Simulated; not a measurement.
Method: DFT PBE, scalar-relativistic, plane waves, PAW. All cells share a 420 eV cutoff and Γ-centred k meshes spaced about 0.3 Å⁻¹ or finer (0.25 for metals, 2π included). No spin polarisation.

Structures of Sn₃GeP, relaxed with PBE:

A.

```
Sn Ge P
1.0
     1.78717    1.03182   11.17714
    -1.78717    1.03182   11.17714
     0.00000   -2.06365   11.17714
Sn Ge P
3 1 1
Direct
  0.38738 0.38738 0.38738
  0.79926 0.79926 0.79926
  0.20945 0.20945 0.20945
  0.61668 0.61668 0.61668
  0.98722 0.98722 0.98722
```

B.

```
Sn Ge P
1.0
     2.11297   -6.55154    0.00000
     2.11297    6.55154    0.00000
     0.00000    0.00000    9.29377
Sn Ge P
6 2 2
Direct
  0.09800 0.90200 0.75000
  0.90200 0.09800 0.25000
  0.36118 0.63882 0.92745
  0.63882 0.36118 0.07255
  0.36118 0.63882 0.57255
  0.63882 0.36118 0.42745
  0.26650 0.73350 0.25000
  0.73350 0.26650 0.75000
  0.00000 0.00000 0.00000
  0.00000 0.00000 0.50000
```

With PBE the energies per atom relative to A are: B +43 meV.

Problem. Does r2SCAN, as single points on these cells at 500 eV, keep the order?

Solution. The order stays A < B.

| cell | group | coarse PBE screen (meV/atom, to 10) | PBE, fine mesh (meV/atom) | r2SCAN at the PBE cell (meV/atom) | r2SCAN pressure (GPa) | gap PBE (eV) | gap r2SCAN (eV) |
| --- | --- | --- | --- | --- | --- | --- | --- |
| A | R3m | 0 | 0 | 0 | -1.3 | 0.00 | 0.00 |
| B | Cmcm | 40 | 43 | 13 | -1.4 | 0.00 | 0.00 |

Energies count from A, gaps are read on the mesh, and pressure is positive in compression.

Even the lowest cell shown lies +0.09 eV/atom against the elements' standard structures at this level. Cells relaxed within their symmetry can be saddle points.

Wall times with 5 to 10 atoms in the input, where recorded: r2SCAN single point (2 runs), 69 to 79 s each; PBE cell relaxation (2 runs), 13 to 14 min each. They ran on one thread of Intel Xeon 6975P-C (Granite Rapids). Launch command: `dft run input.yaml --threads 1 --pin off --max-ram 2560MiB --backend cpu --events-out ev --progress --plain --runs-dir out`. This isn't a like-for-like benchmark. The hosts were shared, so the times are rough. The program was a development build.
